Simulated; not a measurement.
A relaxed cell of Nb2N is given with its symmetry left out. The cell was found from a structure generator's guess, not taken from experiment.

All numbers below come from DFT PBE, scalar-relativistic, plane waves, PAW. Cutoff 420 eV, Γ-centred mesh, Gaussian smearing, no spin polarisation.

```
Nb N
1.0
     4.61363    0.00000    0.00000
     0.00000    4.61363    0.00000
     0.00000    0.00000    4.61363
Nb N
4 2
Direct
  0.75000 0.75000 0.75000
  0.25000 0.25000 0.75000
  0.25000 0.75000 0.25000
  0.75000 0.25000 0.25000
  0.00000 0.00000 0.00000
  0.50000 0.50000 0.50000
```

The zero of energy is the elements' standard structures at the same level (N₂ as a molecule); no fitted shifts are applied.

**Question.** What space group does it have?

**Answer.** Pn-3m (No. 224), the cuprite type. Conventional cell: a = 4.614 Å. Nb is surrounded by 2 N at 2.00 Å and 12 Nb at 3.26 Å; around N lie 4 Nb at 2.00 Å.

**Question.** How far does it lie from the elements in energy?

**Answer.** −0.20 eV/atom. Whether it is stable depends on the other phases of the system, which aren't compared here.

**Question.** Is it a metal?

**Answer.** Yes, bands cross the Fermi level on the 8×8×8 mesh.

The last run used an 8×8×8 mesh for its 6-atom cell and Gaussian smearing of 0.10 eV. The cell is a metal run without spin; a magnetic state may lie lower. Symmetry constrained the relaxation, so the result can be a saddle point.

Wall-clock times with 6 atoms in the input, where recorded: PBE single point, 2.3 s; PBE cell relaxation (2 runs), 14 to 25 s each. They ran on one thread of Arm Neoverse V2. Launch command: `dft run input.yaml --threads 1 --pin off --max-ram 2048MiB --backend cpu --events-out ev --progress --plain --runs-dir out`. Each time covers all that its run computed. The hosts were shared, and the program was a development build.
